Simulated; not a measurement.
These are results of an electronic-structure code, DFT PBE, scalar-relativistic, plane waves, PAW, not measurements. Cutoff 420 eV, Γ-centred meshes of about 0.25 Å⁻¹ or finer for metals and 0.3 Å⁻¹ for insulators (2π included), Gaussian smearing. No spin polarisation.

These are static total energies at zero pressure.

Compare these two cells of Si4Sn, each relaxed at this level.

A.

```
Si Sn
1.0
    -2.31423    2.31423    4.29821
     2.31423   -2.31423    4.29821
     2.31423    2.31423   -4.29821
Si Sn
4 1
Direct
  0.75000 0.25000 0.50000
  0.25000 0.75000 0.50000
  0.36164 0.36164 0.00000
  0.63836 0.63836 0.00000
  0.00000 0.00000 0.00000
```

B.

```
Si Sn
1.0
     1.97300    1.13911   16.90434
    -1.97300    1.13911   16.90434
     0.00000   -2.27823   16.90434
Si Sn
8 2
Direct
  0.02340 0.02340 0.02340
  0.97659 0.97659 0.97659
  0.37150 0.37150 0.37150
  0.41828 0.41828 0.41828
  0.76616 0.76616 0.76616
  0.23384 0.23384 0.23384
  0.62850 0.62850 0.62850
  0.58172 0.58172 0.58172
  0.81780 0.81780 0.81780
  0.18220 0.18220 0.18220
```

Task: Which would you expect to be lower, and how large is the difference?

Result: B is lower, by 180 meV/atom. A has space group I4/mmm (No. 139), 18.4 Å³/atom and no gap on its mesh; B has Si and Sn ordered on diamond sites, space group R-3m (No. 166), 22.8 Å³/atom and no gap. Counting Si atoms around Sn (those within 1.25 times the shortest such distance or 1.15 times the sum of covalent radii; a plus sign parts nearer from farther groups; the shortest distance is added where it exceeds 1.18 times the sum of covalent radii), A has Sn 10+8 from 3.1 Å and B has Sn 1. The lower one is the more open, so pressure narrows the difference. Even the lower one lies +0.13 eV/atom against the reference forms of the elements (uncorrected), so neither is stable at this level. Both come from trial cells of a structure search, whose lowest cell (I4_1/a, 23.1 Å³/atom) lies 57 meV/atom below the lower of the two.

Cells relaxed within their symmetry can be saddle points. Some candidate types were left out of the draw beforehand, so a known form may be missing.

The preference for B reflects the tetravalence of both elements: on diamond sites, every atom can form four directed sp³ bonds, filling bonding states and leaving antibonding ones largely empty. A instead packs Sn into a large cage within a Si framework, an arrangement better suited to an electropositive atom that donates charge. Sn is too similar to Si in electronegativity for that, and the extra valence electrons probably occupy antibonding framework states.

B is still a strained compromise. With only one Si neighbour, each Sn must bond to three other Sn atoms, so the tin forms a double layer held in registry with the smaller silicon lattice. The lower-lying I4_1/a cell suggests that this layering is not the best way to accommodate the mismatch. The positive formation energy fits the known poor miscibility of Si and Sn, where size mismatch is not repaid by appreciable ionic bonding. The absence of a gap in B does not establish metallicity, since PBE underestimates gaps, although the strained tin layer may also contribute to closing it.

Timing: 3 of the runs behind this (PBE cell relaxation; inputs of 5 to 10 atoms) took 2 to 28 min of wall time each, on one thread of Intel Xeon at 2.5 GHz (Skylake/Cascade Lake). Launch command: `dft run input.yaml --threads 1 --pin off --max-ram 2560MiB --backend cpu --events-out ev --progress --plain --runs-dir out`. The hosts were shared with other jobs. The program was a development build.
